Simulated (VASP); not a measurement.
# Pb: grain boundary Sigma 5(210)

Pb, interface, 40 atoms in the cell. PBE, bicrystal; PAW potentials Pb_d (PBE set).

Boundary: Sigma 5(210).

## Input

INCAR.step1:
```
PREC     = Accurate       # precision mode
ENCUT    = 360            # plane-wave cutoff, eV
EDIFF    = 1E-7           # SCF threshold, eV
ISMEAR   = 1              # smearing method
SIGMA    = 0.15           # smearing width, eV
ALGO     = Normal         # electronic algorithm
LREAL    = F              # projectors in reciprocal space
LASPH    = T              # aspherical terms in the spheres
NELM     = 100            # most SCF steps
LWAVE    = F              # write WAVECAR
LCHARG   = F              # write CHGCAR
IBRION   = 2              # ionic algorithm
NSW      = 30             # ionic steps
ISIF     = 3              # what is computed and relaxed
EDIFFG   = -0.005         # ionic threshold
KPAR     = 4             
```

INCAR.step2, as INCAR.step1 but for:
```
- EDIFF = 1E-7
- IBRION = 2
- NSW = 30
- ISIF = 3
- EDIFFG = -0.005
+ EDIFF = 1E-6
```

INCAR.step3, as INCAR.step2 but for:
```
- LREAL = F
+ LREAL = Auto
+ NCORE = 2
+ IBRION = 2
+ NSW = 50
+ ISIF = 3
+ LATTICE_CONSTRAINTS = .FALSE. .FALSE. .TRUE.
+ EDIFFG = -0.03
```

KPOINTS.step1:
```
k-points
0
Gamma
  11 11 11
```

KPOINTS.step2:
```
k-points
0
Gamma
  13 13 13
```

KPOINTS.step3:
```
k-points
0
Gamma
  7 3 1
```

POSCAR.step1:
```
Pb
1.0
    0.0000000000      2.4750200000      2.4750200000
    2.4750200000      0.0000000000      2.4750200000
    2.4750200000      2.4750200000      0.0000000000
Pb
1
Direct
    0.0000000000      0.0000000000      0.0000000000
```

POSCAR.step2:
```
Pb
1.0
    0.0000000000      2.5046367423      2.5046367423
    2.5046367423      0.0000000000      2.5046367423
    2.5046367423      2.5046367423      0.0000000000
Pb
1
Direct
    0.0000000000      0.0000000000      0.0000000000
```

POSCAR.step3:
```
Pb
1.0
    5.0092734846      0.0000000000      0.0000000000
    0.0000000000     11.2010760295      0.0000000000
    0.0000000000      0.0000000000     22.9021520589
Pb
40
Direct
    0.0000000000      0.9000000000      0.1467251990
    0.0000000000      0.8000000000      0.2934503970
    0.0000000000      0.7000000000      0.4401755960
    0.5000000000      0.9000000000      0.3912671960
    0.0000000000      0.6000000000      0.0978167990
    0.0000000000      0.5000000000      0.2445419980
    0.0000000000      0.4000000000      0.3912671960
    0.5000000000      0.8000000000      0.0489084000
    0.5000000000      0.7000000000      0.1956335980
    0.5000000000      0.6000000000      0.3423587970
    0.0000000000      0.3000000000      0.0489084000
    0.0000000000      0.2000000000      0.1956335980
    0.0000000000      0.1000000000      0.3423587970
    0.5000000000      0.5000000000      0.0000000000
    0.5000000000      0.4000000000      0.1467251990
    0.5000000000      0.3000000000      0.2934503970
    0.5000000000      0.2000000000      0.4401755960
    0.0000000000      0.0000000000      0.0000000000
    0.5000000000      0.1000000000      0.0978167990
    0.5000000000      0.0000000000      0.2445419980
    0.5000000000      0.5000000000      0.4890839950
    0.0000000000      0.0000000000      0.4890839950
    0.0000000000      0.9000000000      0.8423587970
    0.0000000000      0.8000000000      0.6956335980
    0.0000000000      0.7000000000      0.5489084000
    0.5000000000      0.9000000000      0.5978167990
    0.0000000000      0.6000000000      0.8912671960
    0.0000000000      0.5000000000      0.7445419980
    0.0000000000      0.4000000000      0.5978167990
    0.5000000000      0.8000000000      0.9401755960
    0.5000000000      0.7000000000      0.7934503970
    0.5000000000      0.6000000000      0.6467251990
    0.0000000000      0.3000000000      0.9401755960
    0.0000000000      0.2000000000      0.7934503970
    0.0000000000      0.1000000000      0.6467251990
    0.5000000000      0.4000000000      0.8423587970
    0.5000000000      0.3000000000      0.6956335980
    0.5000000000      0.2000000000      0.5489084000
    0.5000000000      0.1000000000      0.8912671960
    0.5000000000      0.0000000000      0.7445419980
```

Commands (each step's output is kept before the next begins):
```
cat potpaw_PBE.64/Pb_d/POTCAR > POTCAR
cp INCAR.step1 INCAR
cp KPOINTS.step1 KPOINTS
cp POSCAR.step1 POSCAR
mpirun -np 8 vasp_std > vasp.out
rm WAVECAR CHG
cp INCAR.step2 INCAR
cp KPOINTS.step2 KPOINTS
cp POSCAR.step2 POSCAR
mpirun -np 8 vasp_std > vasp.out
rm WAVECAR CHG
cp INCAR.step3 INCAR
cp KPOINTS.step3 KPOINTS
cp POSCAR.step3 POSCAR
mpirun -np 8 vasp_std > vasp.out
```

## Result

- Boundary energy (J/m²): 0.19
- Excess volume per area (Å): 0.51
- Boundary area a cell (Å²): 56.11
- Atoms: 40

Limits: one relative shift of the grains was tried, so another may lie lower; the crystal and the boundary were run on different k meshes, whose errors don't cancel in full.

VASP 6.6.1 took 4416 s on 8 cores (Intel Xeon 6975P-C (Granite Rapids)), a shared host.
